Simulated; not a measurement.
## ThNF in the PbFCl-type structure

Level of theory: DFT, PBE, scalar-relativistic, no spin polarisation; plane waves to 420 eV with PAW datasets, 6×6×4 k-mesh, Gaussian smearing of 0.05 eV; PAW files: the program's generated set soft_2.

```cif
data_structure
_symmetry_space_group_name_H-M 'P 1'
_symmetry_Int_Tables_number 1
_cell_length_a 4.0659
_cell_length_b 4.0659
_cell_length_c 6.0521
_cell_angle_alpha 90.000
_cell_angle_beta 90.000
_cell_angle_gamma 90.000
_cell_volume 100.05
loop_
_atom_site_label
_atom_site_type_symbol
_atom_site_fract_x
_atom_site_fract_y
_atom_site_fract_z
_atom_site_occupancy
Th1 Th 0.50000 0.00000 0.19124 1
Th2 Th 0.00000 0.50000 0.80876 1
N1 N 0.00000 0.00000 0.00000 1
N2 N 0.50000 0.50000 0.00000 1
F1 F 0.50000 0.00000 0.58901 1
F2 F 0.00000 0.50000 0.41099 1
```

The structure was built from a prototype; whether the compound forms in it isn't claimed.

The geometry was relaxed with PBE and stays fixed; the gap of the first row includes a band path, the others are on their meshes. A negative pressure means that the level wants a smaller cell.

```csv
level,k-mesh,gap (eV),P (GPa),f electrons (Löwdin),rough cost (core-min)
PBE,6×6×4,2.51,0.0,0.70,–
```

What do the gap and the pressure become under PBE with spin–orbit coupling (6×6×4)?

Gap 2.49 eV, pressure -0.3 GPa; cost roughly 60 core-seconds.

What do the gap and the pressure become under HSE06 (4×4×4)?

Gap 3.69 eV, pressure -2.5 GPa; cost about 2.3 core-minutes.

And under LDA (6×6×4): gap, pressure?

Gap 2.26 eV, pressure -7.4 GPa; cost roughly 7 core-seconds.

Give the gap and the pressure for PBEsol (6×6×4).

Gap 2.39 eV, pressure -4.3 GPa; cost of the order of 9 core-seconds.

What do the gap and the pressure become under r²SCAN (6×6×4, 500 eV)?

Gap 2.88 eV, pressure -1.4 GPa; cost of the order of 18 core-seconds.

**Why the levels differ.**

To first order a pressure P at this geometry moves the equilibrium volume by ΔV/V ≈ P/B0, with B0 = 77 GPa from PBE's equation of state: PBE with spin–orbit coupling −0.28/77.3 = −0.4 %, about 16.6 Å³/atom; r²SCAN −1.40/77.3 = −1.8 %, about 16.4 Å³/atom; PBEsol −4.32/77.3 = −5.6 %, about 15.7 Å³/atom; LDA −7.36/77.3 = −9.5 %, about 15.1 Å³/atom; HSE06 −2.46/77.3 = −3.2 %, about 16.1 Å³/atom (from 16.67). These are estimates, not relaxations, and those over 6 % overshoot where the cell shrinks, since it stiffens.

The pressures rise from LDA over PBEsol to PBE. The gradient terms favour an uneven density and so weaken the binding; PBEsol's are smaller than PBE's, and LDA has none.

Spin–orbit coupling leaves the gap on the mesh nearly as it is, so the states at the edges carry little orbital momentum on heavy atoms, or both edges shift alike.

HSE06 widens the gap from 2.52 to 3.69 eV (meshes differ): its quarter of short-range exact exchange removes part of the self-interaction that holds occupied states too high in PBE.

Kohn–Sham gaps of semilocal functionals lie under measured ones, often by a third or more.

The hybrid's mesh is coarser. The hybrid's pressure is less tightly converged. Pressures are a third of the stress tensor's trace; costs are rough, on shared cores.
